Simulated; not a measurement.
This Si₃N₄ structure is the end of a relaxation. The cell was found from a structure generator's guess, not taken from experiment.

The calculation used an electronic-structure code, DFT PBE, scalar-relativistic, plane waves, PAW. Cutoff 420 eV, Γ-centred mesh, Gaussian smearing, no spin polarisation.

```
Si N
1.0
     5.42270    0.00000    0.00000
    -2.71135    4.69619    0.00000
     0.00000    0.00000    2.52557
Si N
3 4
Direct
  0.82400 0.17600 0.00000
  0.82400 0.64800 0.00000
  0.35200 0.17600 0.00000
  0.97182 0.48591 0.50000
  0.00000 0.00000 0.50000
  0.51409 0.48591 0.50000
  0.51409 0.02818 0.50000
```

Energies over the elements count from the elements' standard structures at the same level (N₂ as a molecule), with no fitted energy shifts.

(1) Find its symmetry and describe it.

(2) How far does it lie from the elements in energy?

(3) Is it a metal?

(4) From what recipe could a structure generator have reached it?

Results:

(1) P-6m2 (No. 187). Conventional cell: a = 5.423 Å, c = 2.526 Å. Si is surrounded by 4 N at 1.93 Å, 2 N at 2.08 Å and 4 Si at 2.53–2.56 Å; N on a site of symmetry mm2 is surrounded by 4 Si at 1.93 Å, 4 N at 2.48–2.53 Å and 2 N at 2.71 Å; N on a site of symmetry -6m2 has 6 Si at 2.08 Å, 2 N at 2.53 Å and 6 N at 2.71 Å.

(2) +0.49 eV/atom. The separate elements lie lower, so it is unstable against them.

(3) Yes, bands cross the Fermi level on the 12×12×14 mesh.

(4) One such recipe: ordered vacancies on the cation sites of tungsten carbide (P-6m2, No. 187). Other recipes can lead to the same cell.

The last run used a 12×12×14 mesh (in the run's order of axes) for its 7-atom cell and Gaussian smearing of 0.10 eV. Symmetry constrained the relaxation, so the result can be a saddle point. Another cell of Si3N4 relaxed alike, in R3, lies 1.16 eV/atom lower, so this cell isn't the stable form at this level.

Wall times with 7 atoms in the input, where recorded: PBE single point (3 runs), 4.8 to 23 s each; PBE cell relaxation (3 runs), 47 s to 4.1 min each. They ran on one thread of Intel Xeon Platinum 8259CL (Skylake/Cascade Lake). Launch command: `dft run input.yaml --threads 1 --pin off --max-ram 2048MiB --backend cpu --events-out ev --progress --plain --runs-dir out`. Each time covers all that its run computed. The hosts were shared with other jobs. The program was a development build.
